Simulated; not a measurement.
**Calculated with an electronic-structure code: BaSiGeH, relaxation**

The command:

```bash
dft run input.yaml --threads 2 --pin off --max-ram 2560MiB --backend cpu --events-out ev --progress --plain --runs-dir out
```

Input:

```yaml
crystal:
  lattice:
    - [2.188193, 3.790059, 0.0]
    - [-2.188193, 3.790059, 0.0]
    - [0.0, 0.0, 5.253931]
  atoms:
    - { symbol: Ba, position: [0.0, 0.0, 0.0] }
    - { symbol: Si, position: [0.66667, 0.66666, 0.5395] }
    - { symbol: Ge, position: [0.33333, 0.33334, 0.4551] }
    - { symbol: H, position: [0.66667, 0.66666, 0.8703] }
  symmetry: { tolerance: 0.0003 }
kpoints:
  mp_grid: { grid: [8, 8, 6], shift: [0, 0, 0] }
magnetization:
  spin_polarized: false
scf:
  occupations: { method: methfessel_paxton, width: 0.1823 }
  lower_state_search: "off"
hamiltonian:
  pseudopotentials: { kind: paw }
  xc: r2scan
basis:
  ecutwfc: 500
  fft_grid_basis: typed
relax:
  max_steps: 40
  cell: { p_target: 20.0 }
  f_tol: 0.03
output:
  forces: true
  stress: true
  eigenvalues: true
  bader: true
  populations: true
  elf: true
  write_potential: true
  volumetric_format: npy
  dos:
    e_range: [-12, 8]
    de: 0.05
    projected: { site_lists: { Ba: [Ba], Ge: [Ge], H: [H], Si: [Si] } }
checkpoint:
  read: saved_state
```

Origin of the cell: a known structure type with other elements, at an estimated volume, so it need not be a known compound.

The saved state is a converged single point of the same cell.

Steps («new basis» is an SCF on plane waves selected anew at the same cell):

```json
{"step": "1", "ΔH (meV/atom)": "0.0", "max force component (eV/Å)": "0.742", "P (GPa)": "-2.15", "volume (Å³)": "87.15", "SCF iterations": "7", "step was": "accepted"}
{"step": "2", "ΔH (meV/atom)": "-318.5", "max force component (eV/Å)": "0.518", "P (GPa)": "4.30", "volume (Å³)": "76.81", "SCF iterations": "7", "step was": "accepted"}
{"step": "3", "ΔH (meV/atom)": "-482.8", "max force component (eV/Å)": "0.282", "P (GPa)": "14.53", "volume (Å³)": "67.94", "SCF iterations": "7", "step was": "accepted"}
{"step": "4", "ΔH (meV/atom)": "-502.1", "max force component (eV/Å)": "0.371", "P (GPa)": "19.24", "volume (Å³)": "64.85", "SCF iterations": "7", "step was": "accepted"}
{"step": "5", "ΔH (meV/atom)": "-500.3", "max force component (eV/Å)": "0.623", "P (GPa)": "20.55", "volume (Å³)": "64.20", "SCF iterations": "7", "step was": "rejected"}
{"step": "6", "ΔH (meV/atom)": "-505.3", "max force component (eV/Å)": "0.039", "P (GPa)": "20.12", "volume (Å³)": "64.47", "SCF iterations": "10", "step was": "accepted"}
{"step": "7", "ΔH (meV/atom)": "-505.4", "max force component (eV/Å)": "0.012", "P (GPa)": "20.02", "volume (Å³)": "64.53", "SCF iterations": "5", "step was": "accepted"}
{"step": "8", "ΔH (meV/atom)": "-505.4", "max force component (eV/Å)": "0.004", "P (GPa)": "19.99", "volume (Å³)": "64.54", "SCF iterations": "6", "step was": "accepted"}
{"step": "9", "ΔH (meV/atom)": "-504.9", "max force component (eV/Å)": "0.004", "P (GPa)": "19.98", "volume (Å³)": "64.54", "SCF iterations": "6", "step was": "new basis"}
{"step": "10", "ΔH (meV/atom)": "-504.9", "max force component (eV/Å)": "0.001", "P (GPa)": "20.00", "volume (Å³)": "64.52", "SCF iterations": "5", "step was": "accepted"}
{"step": "11", "ΔH (meV/atom)": "-504.9", "max force component (eV/Å)": "0.001", "P (GPa)": "20.00", "volume (Å³)": "64.52", "SCF iterations": "4", "step was": "new basis"}
```

Step 1, with forces in eV/Å:

```xyz
4
Lattice="2.188 3.790 0.000 -2.188 3.790 0.000 0.000 0.000 5.254" Properties=species:S:1:pos:R:3:forces:R:3 pbc="T T T" step=1
Ba    0.000    0.000    0.000    0.000    0.000    0.110
Si    0.000    5.053    2.834    0.000    0.000    0.280
Ge    0.000    2.527    2.391    0.000    0.000    0.351
H     0.000    5.053    4.572    0.000    0.000   -0.742
```

Step 2, with forces in eV/Å:

```xyz
4
Lattice="2.106 3.648 0.000 -2.106 3.648 0.000 0.000 0.000 4.998" Properties=species:S:1:pos:R:3:forces:R:3 pbc="T T T" step=2
Ba    0.000    0.000    0.013    0.000    0.000    0.257
Si    0.000    4.864    2.686    0.000    0.000    0.003
Ge    0.000    2.432    2.282    0.000    0.000    0.258
H     0.000    4.864    4.339    0.000    0.000   -0.519
```

Step 3, with forces in eV/Å:

```xyz
4
Lattice="2.034 3.523 0.000 -2.034 3.523 0.000 0.000 0.000 4.742" Properties=species:S:1:pos:R:3:forces:R:3 pbc="T T T" step=3
Ba    0.000    0.000    0.062    0.000    0.000   -0.015
Si    0.000    4.697    2.517    0.000    0.000   -0.156
Ge    0.000    2.348    2.177    0.000    0.000    0.282
H     0.000    4.697    4.087    0.000    0.000   -0.111
```

Step 4, with forces in eV/Å:

```xyz
4
Lattice="2.044 3.541 0.000 -2.044 3.541 0.000 0.000 0.000 4.479" Properties=species:S:1:pos:R:3:forces:R:3 pbc="T T T" step=4
Ba    0.000    0.000    0.031    0.000    0.000    0.371
Si    0.000    4.721    2.311    0.000    0.000   -0.091
Ge    0.000    2.361    2.144    0.000    0.000   -0.308
H     0.000    4.721    3.867    0.000    0.000    0.028
```

Step 6, with forces in eV/Å:

```xyz
4
Lattice="2.031 3.517 0.000 -2.031 3.517 0.000 0.000 0.000 4.513" Properties=species:S:1:pos:R:3:forces:R:3 pbc="T T T" step=6
Ba    0.000    0.000    0.057    0.000    0.000    0.014
Si    0.000    4.690    2.340    0.000    0.000    0.000
Ge    0.000    2.345    2.127    0.000    0.000   -0.039
H     0.000    4.690    3.893    0.000    0.000    0.025
```

Step 11, with forces in eV/Å:

```xyz
4
Lattice="2.033 3.521 0.000 -2.033 3.521 0.000 0.000 0.000 4.508" Properties=species:S:1:pos:R:3:forces:R:3 pbc="T T T" step=11
Ba    0.000    0.000    0.055    0.000    0.000    0.000
Si    0.000    4.694    2.341    0.000    0.000    0.000
Ge    0.000    2.347    2.114    0.000    0.000    0.000
H     0.000    4.694    3.896    0.000    0.000    0.001
```

| Item | Value |
| --- | --- |
| Enthalpy lowered by | 504.9 meV/atom |
| Volume change | -25.96 % |
| Final pressure | 20.00 GPa |
| Relaxation steps listed | 11 |

Caveats: no moments, though an odd count or open d shells may carry them; the relaxation held the start's symmetry, so the end may be a saddle point; wide smearing.

Time: 180 s of wall time on 2 CPU thread(s) of a shared host, from a saved density.
